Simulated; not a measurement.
A plane-wave run on Rb$_{2}$PdI$_{2}$Cl$_{4}$

input.yaml

```yaml
crystal:
  lattice:
    - [-4.113649, 4.113649, 4.413494]
    - [4.113649, -4.113649, 4.413494]
    - [4.113649, 4.113649, -4.413494]
  atoms:
    - { symbol: Cl, position: [0.2043, 0.2043, 0.4086] }
    - { symbol: Cl, position: [0.2043, 0.7957, 0.0] }
    - { symbol: Cl, position: [0.7957, 0.7957, 0.5914] }
    - { symbol: Cl, position: [0.7957, 0.2043, 0.0] }
    - { symbol: Rb, position: [0.25, 0.75, 0.5] }
    - { symbol: Rb, position: [0.75, 0.25, 0.5] }
    - { symbol: I, position: [0.3473, 0.3473, 0.0] }
    - { symbol: I, position: [0.6527, 0.6527, 0.0] }
    - { symbol: Pd, position: [0.0, 0.0, 0.0] }
  symmetry: { tolerance: 0.0003 }
kpoints:
  mp_grid: { grid: [5, 5, 5], shift: [0, 0, 0] }
  band_path:
    path:
      - [0.0, 0.0, 0.0]
      - [0.0, 0.0, 0.5]
      - [0.25, 0.25, 0.25]
      - [0.0, 0.5, 0.0]
      - [0.0, 0.0, 0.0]
      - [0.5, 0.5, -0.5]
      - [0.46718478, 0.53281522, -0.46718478]
      - [-0.46718478, 0.46718478, 0.46718478]
      - [0.0, 0.0, 0.0]
      - [0.0, 0.0, 0.5]
      - [-0.43436957, 0.43436957, 0.5]
    npoints: 7
magnetization:
  spin_polarized: false
scf:
  occupations: { method: fermi_dirac, width: 0.047 }
  lower_state_search: "off"
  max_iter: 200
hamiltonian:
  pseudopotentials: { kind: paw }
  xc: blyp
basis:
  ecutwfc: 420
  fft_grid_basis: typed
output:
  forces: true
  stress: true
  eigenvalues: true
  bader: true
  populations: true
  elf: true
  write_potential: true
  volumetric_format: npy
  dos:
    e_range: [-12, 8]
    de: 0.05
    projected: { site_lists: { Cl: [Cl], I: [I], Pd: [Pd], Rb: [Rb] } }
  write_density: true
checkpoint:
  read: saved_state
```

Command:

```sh
dft run input.yaml --threads 2 --pin off --max-ram 2560MiB --backend cpu --events-out ev --progress --plain --runs-dir out
```

The run starts from an earlier solution of this cell. 

Excerpt of what it printed:

```
Pseudopotentials: kind: paw
Pseudopotential: Cl, paw, valence charge 7, recommended cutoff 420 eV (normal), Cl.paw
Pseudopotential: Rb, paw, valence charge 9, recommended cutoff 420 eV (normal), Rb.paw
Pseudopotential: I, paw, valence charge 17, recommended cutoff 420 eV (normal), I.paw
Pseudopotential: Pd, paw, valence charge 18, recommended cutoff 420 eV (normal), Pd.paw
Functional definition: BLYP
  exchange = b88_x(beta = beta)
  correlation = lyp_c(a = a, b = b, c = c, d = d)
Crystal: 9 atoms, lattice volume = 298.742 Å³
Basis set: ecut = 420 eV, 5819 PW (Γ), exchange–correlation on 100×100×100 points (8 copies of the dense FFT grid, shifted against one another)
Bands: 59, of which v1, the nominal top of the filled ones, is band 49 counted from 1 (48 counted from 0)
Symmetry: 16 space group operations
Space group: I4/mmm (ITA 139), of the structure as read, at distance tolerance 2.0e-3 Å
k-points: 18 of 125
Initial density: read from a saved state, or passed on in memory by an earlier SCF of this step, an earlier step, the calling program or the single point that the run made first
Functional: x = b88, c = lyp
SCF iter   1: F=—  Δρ=7.97e-4  dr2=2.12e-3
SCF iter   2: F=—  Δρ=5.36e-4  dr2=9.09e-4
SCF iter   3: F=—  Δρ=2.29e-4  dr2=1.24e-4
SCF iter   4: F=—  Δρ=5.14e-5  dr2=1.06e-5
SCF iter   5: F=—  Δρ=1.18e-5  dr2=6.24e-7
SCF iter   6: F=-32956.2464 eV  Δρ=3.12e-6  dr2=3.26e-8
Free energy (F): -32956.2464 eV
Harris-Foulkes:  -32956.2464 eV  (|F-HF|=4.58e-8)
Internal energy: -32956.2464 eV  (E = F + TS)
E sigma→0 (E₀):  -32956.2464 eV
Entropy (-TS):    0.0000 eV (-0.000 meV/atom)
Fermi energy:    4.6531 eV
--- Forces (eV/Å), atoms counted from 1 ---
  atom   1  Cl    -0.1153    -0.1153     0.0000
  atom   2  Cl     0.1153    -0.1153     0.0000
  atom   3  Cl     0.1153     0.1153     0.0000
  atom   4  Cl    -0.1153     0.1153     0.0000
  atom   5  Rb     0.0000     0.0000     0.0000
  atom   6  Rb     0.0000     0.0000     0.0000
  atom   7  I      0.0000     0.0000    -1.2796
  atom   8  I      0.0000     0.0000     1.2796
  atom   9  Pd     0.0000     0.0000     0.0000
--- Stress (GPa, compression-positive) ---
        0.6750       0.0000       0.0000
        0.0000       0.6750       0.0000
        0.0000       0.0000       3.7873
  P = ⅓ Tr σ = 1.7124 GPa (17.124 kbar)
--- Löwdin populations: 9 sites ---
  site symbol       q [e]
     0     Cl      7.5315
     1     Cl      7.5315
     2     Cl      7.5315
     3     Cl      7.5315
     4     Rb      8.2543
     5     Rb      8.2543
     6      I     17.0297
     7      I     17.0297
     8     Pd     16.8914
  spilling = 0.0042 (of n_electrons = 98.0000)
--- Bader charges: 9 sites ---
  site symbol  charge [e]  shift [e]
     0     Cl     -0.5556     0.0020
     1     Cl     -0.5556     0.0020
     2     Cl     -0.5556     0.0020
     3     Cl     -0.5556     0.0020
     4     Rb      0.8775     0.0000
     5     Rb      0.8775     0.0000
     6      I     -0.0624     0.0000
     7      I     -0.0624     0.0000
     8     Pd      0.5920     0.0080
```

Origin: a known structure type with other elements, at an estimated volume, so it need not be a known compound. Caveats: forces of this functional can be a tenth off on these datasets.

The run behind this (9 atoms in its input) took 1.8 min of wall time on 2 threads (processor not recorded). The program was a development build.
